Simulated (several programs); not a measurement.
# Ga₂AsP (ordering on zincblende) from semi-empirical methods to plane-wave DFT

Ga₂AsP, ordered on the zincblende lattice (P-4m2) with 4 atoms a cell, relaxed with r2SCAN in the unnamed code, was computed with several methods. Space group P-4m2 (No. 115), tetragonal; conventional cell a = 3.931 Å, c = 5.553 Å, 21.46 Å³ an atom. P is surrounded by 4 Ga at 2.38 Å; Ga is surrounded by 2 P at 2.38 Å and 2 As at 2.43 Å; As is surrounded by 4 Ga at 2.43 Å. No spin polarisation and no zero-point or thermal motion; the cell was built from a prototype and may be hypothetical.

```yaml
crystal:
  lattice:
    - [3.93133, 0.00000, 0.00000]
    - [0.00000, 3.93133, 0.00000]
    - [0.00000, 0.00000, 5.55318]
  atoms:
    - { symbol: P, position: [0.00000, 0.00000, 0.00000] }
    - { symbol: Ga, position: [0.00000, 0.50000, 0.75853] }
    - { symbol: As, position: [0.50000, 0.50000, 0.50000] }
    - { symbol: Ga, position: [0.50000, 0.00000, 0.24147] }
```

Gaps and times are for a single point on this cell; volume and bulk modulus come from each method's own relaxation or energy curve at fixed shape, which is too stiff where a cell has free coordinates or axes. Times are rough, from shared hosts (Arm Neoverse N1; Arm Neoverse V2; NVIDIA H100 80GB HBM3), and each method has its own mesh and cell size. A double dagger marks a value from a curve with shape and coordinates held. PM6 (MOPAC), PM7 (MOPAC), GFN1-xTB (tblite), GFN2-xTB (tblite) treat a cluster of cells at its zone centre, which samples few k points: where these miss a band edge, the gap comes out too large for that reason alone. Gaps from k meshes are read at a limited set of points (mesh, symmetry points, PBE's band edges), so each method's own least gap may be somewhat smaller. xTB and the PM methods were fitted mostly to molecules, and can miss a solid's gap by electronvolts. Minimal bases can be far off for gaps. Times of the plane-wave ladder aren't listed, since it ran on unlike processors and cards. GLLB-SC's gap includes the derivative discontinuity. G0W0 is at finite bands, cutoff and mesh. d marks a direct gap, i an indirect one (no mark: not told apart), a dash a value that wasn't computed or didn't pass its checks.

```csv
method,kind,gap (eV),own volume (Å³/atom),bulk modulus (GPa),atoms computed,processor time
light PBE (260 eV and a coarse mesh),light plane-wave,1.05 d,–,–,4,1.2 s
GFN1-xTB (tblite),tight binding,0.65,–,–,cluster,–
GFN2-xTB (tblite),tight binding,2.44,–,–,cluster,–
PBE/SZV (CP2K),small basis,1.41 d,–,–,4,–
PBE/single zeta (GPAW),small basis,1.07 d,–,–,4,–
PBE,semilocal,1.08 d,22.23,69‡,4,–
PM6 (MOPAC),semi-empirical,4.08,–,–,cluster,–
PM7 (MOPAC),semi-empirical,5.82,–,–,cluster,–
GLLB-SC (GPAW),model potential,1.90,–,–,4,–
PBE/DZVP (CP2K),small basis,1.04 d,–,–,4,–
r2SCAN,semilocal,1.56 i,21.46,80‡,4,–
G0W0@r2SCAN (180 eV screening cutoff),many-body,1.91,–,–,4,–
G0W0@HSE06 (180 eV screening cutoff),many-body,2.06,–,–,4,–
G0W0@PBE (260 eV screening cutoff),many-body,1.75,–,–,4,–
G0W0@PBE0 (180 eV screening cutoff),many-body,2.22,–,–,4,–
PBE+SOC,semilocal,1.01 d,–,–,4,–
HSE06,hybrid,1.91 i,–,–,4,–
PBE0,hybrid,2.56 i,–,–,4,–
```

Against HSE06 (1.91 eV) and with closed or daggered gaps left aside, the nearest gap at the points sampled is that of GLLB-SC (GPAW) (-0.01 eV) and the farthest that of PM7 (MOPAC) (+3.91 eV). HSE06 is only a yardstick of convenience, and nearness to it can be luck.

Only the rows marked +SOC include spin-orbit coupling.
